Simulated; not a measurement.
HgI2 in the rutile structure, relaxed with r2SCAN, was run in a plane-wave code under altered settings. All numbers are computed, without spin polarisation but where a row says otherwise.

```xyz
6
Lattice="7.6396 0.0000 0.0000 0.0000 7.6396 0.0000 0.0000 0.0000 4.2469" Properties=species:S:1:pos:R:3 pbc="T T T"
Hg    0.0000    0.0000    0.0000
Hg    3.8198    3.8198    2.1234
I     2.3956    2.3956    0.0000
I     1.4242    6.2154    2.1234
I     6.2154    1.4242    2.1234
I     5.2440    5.2440    0.0000
```

The base run's other keys:
```yaml
kpoints:
  mp_grid: { grid: [2, 2, 4] }
hamiltonian:
  xc: hse06
scf:
  occupations: { method: fixed }
  n_extra_bands: 5
```

It takes 15 iterations with 4843 plane waves at 420 eV and 9 k points, and leaves a mean stress of -0.07 GPa. The gap over this mesh is 1.374 eV. It ran on 4 threads of Arm Neoverse N1, with other jobs on the host.

Outcomes, with energy and stress as changes against the base:
```csv
setting,outcome,ΔF (meV/atom),Δ mean stress (GPa),gap on the mesh (eV),iterations,wall time
"PBE hybrid, exx coeff 0.5, omega 0.3 1/Å",converged,–,-0.6,1.824,20,110 s
"PBE hybrid, exx coeff 0.5, omega 0.5 1/Å",converged,–,-0.2,1.381,20,100 s
scf.occupations: fermi_dirac 0.05,converged,0.0,0.0,1.374,15,83 s
```
A dash marks a value that wasn't obtained or can't be compared. Stress is positive in compression. The base took 79 s. The base's mesh is coarse for a hybrid, so its own values aren't converged.

- PBE hybrid, exx coeff 0.5, omega 0.3 1/Å. That is 50 % exact exchange, screened with ω = 0.3 1/Å, against HSE06's 25 % screened at 0.208 1/Å. The mean stress moves by -0.6 GPa and the gap on the mesh by +0.450 eV (to 1.824). Totals of different functionals aren't comparable.
- PBE hybrid, exx coeff 0.5, omega 0.5 1/Å. That is 50 % exact exchange, screened with ω = 0.5 1/Å, against HSE06's 25 % screened at 0.208 1/Å. The mean stress moves by -0.2 GPa and the gap on the mesh by +0.007 eV (to 1.381). Totals of different functionals aren't comparable.

Within 1 meV an atom, 0.1 GPa and 0.005 eV of the base stay: scf.occupations: fermi_dirac 0.05.

Spin-orbit coupling is left out; in compounds of Pb, Bi, Tl or Hg it can lower a gap by up to about 1 eV, split its edges or invert the bands.

The program warns that its thresholds are loose for a hybrid's stress.

The meshes of the hybrids are coarse, so their gaps aren't converged to the digits shown.
